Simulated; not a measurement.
**ScTe in the NiAs-type structure**

Level of theory: DFT, PBE, scalar-relativistic, no spin polarisation; plane waves to 420 eV with PAW datasets, Γ-centred 10×10×6 mesh, 0.05 eV Gaussian smearing; PAW files: the program's generated set soft_2.

```
Sc Te
1.0
     4.15652    0.00000    0.00000
    -2.07826    3.59965    0.00000
     0.00000    0.00000    6.89638
Sc Te
2 2
Direct
  0.00000 0.00000 0.00000
  0.00000 0.00000 0.50000
  0.33333 0.66667 0.25000
  0.66667 0.33333 0.75000
```

The compound is reported in the structure type of the start.

The cell above was scaled in volume, and shape and atoms were relaxed at each volume within its symmetry. Energies are counted from the cell above.

The cell is relaxed to zero pressure at this level.

```csv
V (Å³/atom),ΔE (meV/atom),P from the stress (GPa)
24.377,16.67,3.93
24.764,8.63,2.75
25.280,2.11,1.31
25.796,0.00,0.00
26.312,1.89,-1.19
26.828,7.38,-2.24
27.602,21.59,-3.64
28.376,42.00,-4.81
```

Do the energies and the pressures agree? Compare −ΔE/ΔV between neighbouring points (1 meV/Å³ = 0.1602 GPa) with the mean of their pressures.

| interval (Å³/atom) | −ΔE/ΔV (GPa) | mean P (GPa) |
| --- | --- | --- |
| 24.38 to 24.76 | 3.3 | 3.3 |
| 24.76 to 25.28 | 2.0 | 2.0 |
| 25.28 to 25.80 | 0.7 | 0.7 |
| 25.80 to 26.31 | -0.6 | -0.6 |
| 26.31 to 26.83 | -1.7 | -1.7 |
| 26.83 to 27.60 | -2.9 | -2.9 |
| 27.60 to 28.38 | -4.2 | -4.2 |
They differ by 0.01 GPa at most.

What do the two routes give for V0, B0 and B0′?

A third-order Birch–Murnaghan fit of the energies: V0 = 25.80 Å³/atom, B0 = 62 GPa, B0′ = 4.2. A polynomial of P in ln V, with B = −dP/d ln V at P = 0: V0 = 25.80 Å³/atom, B0 = 62 GPa, B0′ = 4.1.

B0·V0 = 61.7 GPa × 25.80 Å³ = 9.94 eV/atom sets the scale: near the minimum ΔE ≈ ½ B0 V0 x², with x = V/V0 − 1, and a pressure of 0.6 GPa squeezes the volume by about 1 %. At the ends of the curve: x = −5.5 % predicts 15.1 meV/atom and the run gives 16.7; x = +10.0 % predicts 49.5 meV/atom and the run gives 42.0. Compression costs more and expansion less than the parabola says, since the crystal stiffens as it shrinks; B0′ measures that.

Spin–orbit coupling, which matters for such heavy elements, is left out. The run is a metal.

Wall times with 4 atoms in the input, where recorded: PBE fixed-volume relaxation (7 runs), 14 to 16 s each; PBE single point, 33 s. They ran on 2 threads of Arm Neoverse V2. Launch command: `dft run input.yaml --threads 2 --pin off --max-ram 2662MiB --backend cpu --events-out ev --progress --plain --runs-dir out`. The times give a sense of scale, and aren't a controlled comparison. The hosts were shared with other jobs. The program was a development build.
